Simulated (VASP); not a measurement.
## AlGaN2: relaxation of cell and atoms with PBE

AlGaN2:

```
Al Ga N
1.0
     1.47402    0.85103    4.81413
    -1.47402    0.85103    4.81413
     0.00000   -1.70205    4.81413
Al Ga N
1 1 2
Direct
  0.00000 0.00000 0.00000
  0.50000 0.50000 0.50000
  0.37500 0.37500 0.37500
  0.87500 0.87500 0.87500
```

The cell was built by a generator and needn't be a form met in nature.

```
Program                : VASP 6.6.1
Task                   : relaxation of cell and atoms
Functional             : PBE
Potentials or basis    : VASP PAW PBE potentials, release 64 (Al, Ga_d, N)
Cutoff                 : 600 eV
k mesh                 : 10 × 10 × 10
Occupations            : fermi-dirac, width 0.02 eV
Spin                   : no spin polarisation
Dipole correction      : no
Further INCAR settings : ALGO = Normal; EDIFF = 1e-07; IBRION = 2; EDIFFG = -0.005; NSW = 80; ISIF = 3
```

```yaml
Relaxed_volume: 11.20 Å³/atom
Relaxed_cell: a = 5.481 Å, b = 5.481 Å, c = 5.481 Å, α = 33.56°, β = 33.56°, γ = 33.56°
Space_group_after_relaxing_to_0.05_Å: R3m (No. 160)
Energy_gained_by_relaxing: 352.4 meV/atom
Ionic_steps: 11
Pressure_after_relaxing: 0.0 GPa
Band_gap_on_the_k_mesh: 2.52 eV, direct
```

Step by step:
```
step  energy change (eV)  largest force (eV/Å)  pressure (GPa)  volume (Å³)
   1              0.0000                1.6611           60.63        36.23
   2             -0.0770                0.5416          -27.11        57.35
   3             -1.4066                0.1447           -1.72        45.25
   4             -1.4089                0.1480           -0.43        44.92
   5             -1.4090                0.1497            0.32        44.74
   6             -1.4096                0.0552            0.26        44.75
   7             -1.4096                0.0280            0.27        44.74
   8             -1.4097                0.0042           -0.15        44.85
   9             -1.4097                0.0075            0.00        44.81
  10             -1.4097                0.0064           -0.03        44.81
  11             -1.4097                0.0010            0.00        44.81
```

Final structure:
```yaml
crystal:
  lattice:
    - [1.58220, 0.91348, 5.16745]
    - [-1.58220, 0.91348, 5.16745]
    - [0.00000, -1.82697, 5.16745]
  atoms:
    - { symbol: Al, position: [0.00026, 0.00026, 0.00026] }
    - { symbol: Ga, position: [0.49983, 0.49983, 0.49983] }
    - { symbol: N, position: [0.37209, 0.37209, 0.37209] }
    - { symbol: N, position: [0.87783, 0.87783, 0.87783] }
```

Levels at points of the mesh, in eV from the valence-band top:
| k point | band 10 | band 11 | band 12 | band 13 | band 14 | band 15 | band 16 | band 17 |
| --- | --- | --- | --- | --- | --- | --- | --- | --- |
| (0.00, 0.00, 0.00) | -0.98 | -0.16 | 0.00 | 0.00 | 2.52 | 5.78 | 8.93 | 10.39 |
| (0.50, 0.00, 0.00) | -3.02 | -2.64 | -1.75 | -1.55 | 5.38 | 5.63 | 7.68 | 9.08 |
| (0.50, 0.50, 0.00) | -2.33 | -2.33 | -0.87 | -0.82 | 3.23 | 5.31 | 7.50 | 9.13 |
| (0.50, 0.50, 0.50) | -0.87 | -0.87 | -0.17 | -0.17 | 4.55 | 5.28 | 9.10 | 9.94 |

It took 23 min on 1 thread of Intel(R) Xeon(R) Platinum 8559C (Emerald Rapids) (shared host), peak memory 0.35 GiB.

Caveat: the volume moved by over 15 % at a fixed basis, so the end points are rough. A k mesh can miss the band edges.
